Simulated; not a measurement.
The system is GdTe.

```
CELL_PARAMETERS angstrom
0.00000 3.12858 3.12858
3.12858 0.00000 3.12858
3.12858 3.12858 0.00000
ATOMIC_POSITIONS crystal
Gd 0.50000 0.50000 0.50000
Te 0.00000 0.00000 0.00000
```

The cell comes from a database or a generator and needn't be the stable form of this composition.

Base run:

| Property | Result |
| --- | --- |
| Program | unnamed code |
| Functional | PBEsol |
| Potentials or basis | built-in PAW |
| Cutoff | 420 eV (not typed: the program's choice for these potentials) |
| k mesh | 5 × 5 × 5 |
| Occupations | gaussian, width 0.05 eV |
| Spin | collinear spin, ferromagnetic start |
| Starting moments | [7.0, 0.0] μB |

Its results: pressure -3.0 GPa; site moments Gd +6.79; Te -0.04 μB.

Question: The run is repeated on the same cell with these changes: moments at the start from [7.0, 0.0] to [3.0, 0.0]; fixed moment from none to 3 μB. What comes out?

Answer: Pressure -0.5 GPa; site moments Gd +3.28; Te -0.04 μB.

Caveats: a cell with one magnetic atom can't hold antiferromagnetic order, which such compounds often take; the PAW data sets come from PBE, with cores solved anew for the run's functional, which leaves a small shift of forces and pressure; the total moment is fixed, so each spin has its own Fermi level (some runs); the thresholds are loose for stress (some runs).

Timing: of two timed runs behind this (PBEsol single point; inputs of 2 atoms), the shorter took 2.1 s of wall time and the longer 51 s, on 2 threads of Arm Neoverse V1. Launch command: `dft run input.yaml --threads 2 --pin off --max-ram 5632MiB --backend cpu --events-out ev --progress --plain --runs-dir out`. The hosts were shared with other jobs. The program was a development build.
